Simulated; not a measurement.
# ZrN under strain: Electric field gradients

The cell is a structure deposited in the COD, relaxed with PBE at fixed cell and then changed (z stretched by 2 %, ions relaxed).

```yaml
crystal:
  lattice:
    - [0.00000, 2.28423, 2.32992]
    - [2.28423, 0.00000, 2.32992]
    - [2.28423, 2.28423, 0.00000]
  atoms:
    - { symbol: Zr, position: [0.00000, 0.00000, 0.00000] }
    - { symbol: N, position: [0.50000, 0.50000, 0.50000] }
```

Atom numbers follow the list; atoms alike are taken as one site, whose name carries the number of the first.

Method: Kohn–Sham DFT, PBE, plane waves and PAW, scalar-relativistic, 420 eV cutoff, Γ-centred 18×18×18 k-points, Fermi–Dirac smearing 0.05 eV.

Conventions: |V_zz| ≥ |V_yy| ≥ |V_xx|, η = (V_xx − V_yy)/V_zz, C_Q = eQV_zz/h.

91Zr: I = 5/2, Q = -176.0 mb; N-14: I = 1, Q = 20.44 mb. Quadrupole moments are those of Pyykkö's year-2017 table.

```json
{"site": "Zr", "atoms (order as listed)": "1", "first shell": "6 N at 2.28–2.33 Å", "V_xx, V_yy, V_zz (10²¹ V/m²)": "-1.71, -1.71, 3.43", "η": "0.00", "C_Q (MHz)": "-14.6"}
{"site": "N", "atoms (order as listed)": "2", "first shell": "6 Zr at 2.28–2.33 Å", "V_xx, V_yy, V_zz (10²¹ V/m²)": "-0.33, -0.33, 0.66", "η": "0.00", "C_Q (MHz)": "0.326"}
```

An axis of threefold or higher order runs through Zr and N, so V_zz lies along it and η is zero.

The run finds no gap above 0.1 eV (a metal, or nearly one), so the gradients can move by 10 % or more with the k-mesh. Without spin–orbit coupling (the program notes it for Zr) the gradients can shift by some per cent, and by up to a factor of two, as the program warns.

The run behind this (2 atoms in its input) needed 10 s on one thread of Intel Xeon Platinum 8488C (Sapphire Rapids), with a peak memory of 0.55 GiB. Launch command: `dft run input.yaml --threads 1 --pin off --max-ram 3072MiB --backend cpu --events-out ev --progress --plain --runs-dir out`. The host was shared with other jobs. The program was a development build.
